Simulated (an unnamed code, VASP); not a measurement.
## Two plane-wave programs on ZrH6

Contents of INCAR:

```
PREC = Accurate
ENCUT = 600
EDIFF = 1E-7
ISMEAR = 0
SIGMA = 0.1
LREAL = F
LASPH = T
NELM = 80
ALGO = Fast
ISIF = 3
LWAVE = F
LCHARG = F
GGA = PE
IBRION = 2
NSW = 100
EDIFFG = -0.01
```

The input KPOINTS:

```
regular mesh
0
Gamma
  12 12 12
```

File POSCAR:

```
ZrH6
1.0
    3.3608854754      0.0000000000      0.0000000000
    0.0000000000      3.3608854754      0.0000000000
    0.0000000000      0.0000000000      3.3608854754
Zr H
1 6
Direct
    0.5000000000      0.5000000000      0.5000000000
    0.0000000000      0.0000000000      0.3460938038
    0.0000000000      0.0000000000      0.6539061962
    0.3460938038      0.0000000000      0.0000000000
    0.6539061962      0.0000000000      0.0000000000
    0.0000000000      0.3460938038      0.0000000000
    0.0000000000      0.6539061962      0.0000000000
```

Input for the unnamed code:

```yaml
crystal:
  lattice:
    - [3.3608854754, 0.0, 0.0]
    - [0.0, 3.3608854754, 0.0]
    - [0.0, 0.0, 3.3608854754]
  atoms:
    - { symbol: Zr, position: [0.5, 0.5, 0.5] }
    - { symbol: H, position: [0.0, 0.0, 0.3460938038] }
    - { symbol: H, position: [0.0, 0.0, 0.6539061962] }
    - { symbol: H, position: [0.3460938038, 0.0, 0.0] }
    - { symbol: H, position: [0.6539061962, 0.0, 0.0] }
    - { symbol: H, position: [0.0, 0.3460938038, 0.0] }
    - { symbol: H, position: [0.0, 0.6539061962, 0.0] }
basis:
  ecutwfc: 420
kpoints:
  mp_grid: { grid: [12, 12, 12] }
hamiltonian:
  xc: pbe
scf:
  occupations: { method: gaussian, width: 0.1 }
output:
  forces: true
  stress: true
  eigenvalues: true
  write_density: true
  write_potential: true
  elf: true
  volumetric_format: npy
relax:
  adjacent_minimum: "off"
  f_tol: 0.01
  max_steps: 80
  cell: { stress_tol: 0.05 }
```

Change from the starting cell: species swapped into the SmB6 type (Pm-3m, No. 221).

Alike in both runs: task relaxation of cell and atoms; functional PBE; k mesh 12 × 12 × 12; occupations gaussian, width 0.1 eV; no spin polarisation.

```csv
,VASP,unnamed code
version,VASP 6.6.1,unnamed code
potentials or method,"VASP PAW PBE potentials, release 64 (Zr_sv, H)","scalar-relativistic, plane waves, PAW"
plane-wave cutoff (eV),600,420
valence electrons in the cell,18,18
```

The unnamed code gave:

```
gap on the k mesh at the Fermi level, each at its own relaxed structure (eV) : none
relaxed volume (Å³/atom)                                                     : 5.46
relaxed cell length with the largest relative difference (Å)                 : 3.369
```

Problem. Which values does VASP return?

Solution. gap on the k mesh at the Fermi level, each at its own relaxed structure (eV): none; relaxed volume (Å³/atom): 5.45; relaxed cell length with the largest relative difference (Å): 3.367.

A gap of «none» marks a metal or a gap that the smearing closes.

Run times:

|  | unnamed code | VASP |
| --- | --- | --- |
| wall time | 11 s | not given |
| run on | 1 thread | 1 core |
| processor | Intel Xeon Platinum 8375C (Ice Lake) | Intel Xeon Platinum 8559C (Emerald Rapids) |
| launch command | `dft run input.yaml --threads 1 --pin off --max-ram 2048MiB --backend cpu --events-out ev --progress --plain --runs-dir out` | `mpirun -np 1 vasp_std > vasp.out` |

Each run was timed once on a shared host, so it is rough. The unnamed code's time covers its whole relaxation, of 5 steps. The unnamed code was a development build. These times show the scale of the cost.
